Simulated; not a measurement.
**H started on an O site next to a Si vacancy in α-quartz SiO2, 71 atoms, charge 0**

All numbers come from an electronic-structure code (PAW, plane waves, no spin–orbit coupling) at the single k point (¼, ¼, ¼) without its symmetry partners. The atoms were relaxed with PBEsol in a fixed cell; other functionals are single points on those atoms unless said otherwise. The valence top and gap of the host come from its small cell on a dense mesh, with the band extrema sought between the mesh points, lined up by the mean potential, PBEsol gap 5.72 eV, HSE06 gap 7.67 eV.

Relaxed structure:

```cif
data_structure
_symmetry_space_group_name_H-M 'P 1'
_symmetry_Int_Tables_number 1
_cell_length_a 9.9016
_cell_length_b 9.9016
_cell_length_c 10.8859
_cell_angle_alpha 90.000
_cell_angle_beta 90.000
_cell_angle_gamma 120.000
_cell_volume 924.29
loop_
_atom_site_label
_atom_site_type_symbol
_atom_site_fract_x
_atom_site_fract_y
_atom_site_fract_z
_atom_site_occupancy
Si1 Si 0.22974 0.99792 0.16480 1
Si2 Si 0.23453 0.00394 0.66868 1
Si3 Si 0.23581 0.50023 0.16504 1
Si4 Si 0.23975 0.50762 0.66605 1
Si5 Si 0.73406 0.99129 0.16720 1
Si6 Si 0.73604 0.00705 0.65956 1
Si7 Si 0.73910 0.48841 0.17385 1
Si8 Si 0.73712 0.50419 0.66652 1
Si9 Si 0.99843 0.23674 0.32954 1
Si10 Si 0.00498 0.24025 0.82973 1
Si11 Si 0.00130 0.73738 0.33477 1
Si12 Si 0.00272 0.73423 0.83398 1
Si13 Si 0.50262 0.23867 0.83313 1
Si14 Si 0.49709 0.73201 0.33561 1
Si15 Si 0.50609 0.74132 0.83376 1
Si16 Si 0.26793 0.26784 0.99785 1
Si17 Si 0.26611 0.26780 0.49937 1
Si18 Si 0.26898 0.76771 0.99916 1
Si19 Si 0.26835 0.77177 0.50086 1
Si20 Si 0.76527 0.25694 0.99868 1
Si21 Si 0.76078 0.27292 0.49008 1
Si22 Si 0.76096 0.74996 0.00494 1
Si23 Si 0.76313 0.76546 0.49966 1
O1 O 0.20899 0.13554 0.10433 1
O2 O 0.20466 0.13608 0.60834 1
O3 O 0.20993 0.63581 0.10593 1
O4 O 0.20780 0.63899 0.60701 1
O5 O 0.70336 0.11780 0.09836 1
O6 O 0.70201 0.13521 0.59372 1
O7 O 0.69837 0.61223 0.10872 1
O8 O 0.70866 0.63956 0.61095 1
O9 O 0.32613 0.04087 0.29425 1
O10 O 0.36671 0.07725 0.77543 1
O11 O 0.36141 0.57051 0.27653 1
O12 O 0.37273 0.58130 0.77194 1
O13 O 0.86438 0.07203 0.27410 1
O14 O 0.87188 0.08431 0.76287 1
O15 O 0.87358 0.57241 0.27653 1
O16 O 0.87190 0.57304 0.77080 1
O17 O 0.43219 0.29882 0.94087 1
O18 O 0.42963 0.79579 0.44293 1
O19 O 0.43304 0.79970 0.94117 1
O20 O 0.92155 0.30152 0.42876 1
O21 O 0.92904 0.29080 0.93976 1
O22 O 0.92539 0.79369 0.44055 1
O23 O 0.92359 0.77920 0.94559 1
O24 O 0.12901 0.21061 0.39579 1
O25 O 0.13753 0.20955 0.88941 1
O26 O 0.13829 0.71448 0.39277 1
O27 O 0.13908 0.70790 0.89060 1
O28 O 0.62193 0.22352 0.38364 1
O29 O 0.63644 0.20903 0.89061 1
O30 O 0.62921 0.69991 0.39422 1
O31 O 0.63391 0.70500 0.89553 1
O32 O 0.07176 0.36325 0.21909 1
O33 O 0.07819 0.37736 0.72806 1
O34 O 0.06354 0.86440 0.22262 1
O35 O 0.07301 0.87110 0.73097 1
O36 O 0.58492 0.34244 0.24180 1
O37 O 0.57554 0.36956 0.72547 1
O38 O 0.57110 0.86126 0.22739 1
O39 O 0.58032 0.87494 0.72802 1
O40 O 0.29773 0.43014 0.05812 1
O41 O 0.29448 0.43114 0.55968 1
O42 O 0.29275 0.92886 0.05786 1
O43 O 0.29473 0.93083 0.56344 1
O44 O 0.79693 0.41591 0.06624 1
O45 O 0.79212 0.43272 0.55559 1
O46 O 0.79559 0.91159 0.06874 1
O47 O 0.79092 0.92954 0.55370 1
H1 H 0.41215 0.29248 0.44338 1
```

Chemical potentials μ are those of reference phases of the elements at zero temperature by the same functional (the usual solids, diamond for C, grey Sn, and the molecules H2, N2, O2, F2, Cl2, Br2 and S8).

| functional | E(defect) − E(host) − Σ nμ + q·E_VBM (eV) | monopole (eV) | alignment (eV) | formation energy at E_F = VBM (eV) | moment (μB) | wall time, shared host |
| --- | --- | --- | --- | --- | --- | --- |
| PBEsol | 16.82 | 0.00 | 0.00 | 16.82 | 1.0 (absolute 3.1) | 18 s on NVIDIA GB300 (relaxation) |

(1) Estimate the formation energy and moment that HSE06 gives on these atoms.

HSE06 one-electron levels near the gap (the ten most localised at most), from the host's valence top:

```
level (eV)  spin  filling  atoms sharing it  element of the atom with most weight
     -0.16    up     1.00              29.6                                spread
     -0.10    up     1.00              29.6                                spread
     -0.03  down     1.00              24.9                                spread
      0.03    up     1.00               7.4                                     O
      0.10  down     1.00               7.8                                     O
      0.15    up     1.00              10.6                                     H
      0.26  down     1.00               7.1                                     O
      3.43  down     0.00               1.8                                     O
      3.59    up     0.00               1.7                                     O
      3.85  down     0.00               1.7                                     O
```

PBEsol tends to spread a hole over several anions where a hybrid would trap it on one, and single points on PBEsol atoms lack that distortion.

All elements are taken at their own reference at once; growth conditions shift these energies, within the limits that competing phases set.

One k point and a cell of this size can leave errors of several tenths of an eV in such numbers.

Answers

(1) 17.21 eV at E_F = VBM, moment 1.0 (absolute 2.9) μB.
